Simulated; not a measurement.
## Relaxing Ca₂Au

Method: DFT PBE, scalar-relativistic, plane waves, PAW. Cutoff 420 eV, Γ-centred k mesh, Gaussian smearing, no spin polarisation in the final step.

The start puts Ca₂Au on the Fe2P structure type (P-62m, No. 189), with Au in place of P, Ca in place of Fe, at a guessed volume.

```xyz
9
Lattice="7.2632 0.0000 0.0000 -3.6316 6.2901 0.0000 0.0000 0.0000 4.2477" Properties=species:S:1:pos:R:3 pbc="T T T"
Ca    1.8594    0.0000    0.0000
Ca    2.7019    4.6798    0.0000
Ca   -0.9297    1.6103    0.0000
Ca    4.2780    0.0000    2.1238
Ca    1.4926    2.5852    2.1238
Ca   -2.1390    3.7049    2.1238
Au    0.0000    4.1934    0.0000
Au    3.6316    2.0967    0.0000
Au    0.0000    0.0000    2.1238
```

Cell and atoms relax at zero pressure; the relaxation can't lower the symmetry of the start. After a coarse first stage the cell is made exact in the group found at 0.06 Å.

Energies over the elements count from the elements' standard structures at the same level, with no empirical corrections.

(1) Describe the relaxed structure.

(2) What are its volume, energy, density and gap?

## Answers

(1) It keeps P-62m (No. 189). The result has the Fe2P structure. Conventional cell: a = 8.102 Å, c = 4.614 Å. Around Ca on Wyckoff site f (3 atoms of the primitive cell) lie 4 Au at 3.05–3.11 Å and 8 Ca at 3.56–3.70 Å; Ca on Wyckoff site g (3 atoms of the primitive cell) is coordinated by 5 Au at 3.30–3.37 Å and 6 Ca at 3.56–3.70 Å; Au on Wyckoff site c (2 atoms of the primitive cell) has 3 Ca at 3.05 Å and 6 Ca at 3.37 Å; around Au on Wyckoff site b (1 atom of the primitive cell) lie 6 Ca at 3.11 Å and 3 Ca at 3.30 Å.

```
Ca Au
1.0
     8.10249    0.00000    0.00000
    -4.05125    7.01696    0.00000
     0.00000    0.00000    4.61430
Ca Au
6 3
Direct
  0.25760 0.00000 0.00000
  0.74240 0.74240 0.00000
  0.00000 0.25760 0.00000
  0.59237 0.00000 0.50000
  0.40763 0.40763 0.50000
  0.00000 0.59237 0.50000
  0.33333 0.66667 0.00000
  0.66667 0.33333 0.00000
  0.00000 0.00000 0.50000
```

(2) The volume per atom is 29.15 Å³, the density is 5.26 g/cm³ and the energy over the elements is -0.61 eV/atom. The gap on the 6×6×8 mesh is 0 eV (a metal).

The final run used a 6×6×8 mesh on its 9-atom cell and 0.10 eV smearing. For metals, differences of a few meV/atom aren't resolved. Spin–orbit coupling is left out. A structure relaxed within its symmetry needn't be a true minimum. The steps took of the order of 8 core-minutes in all.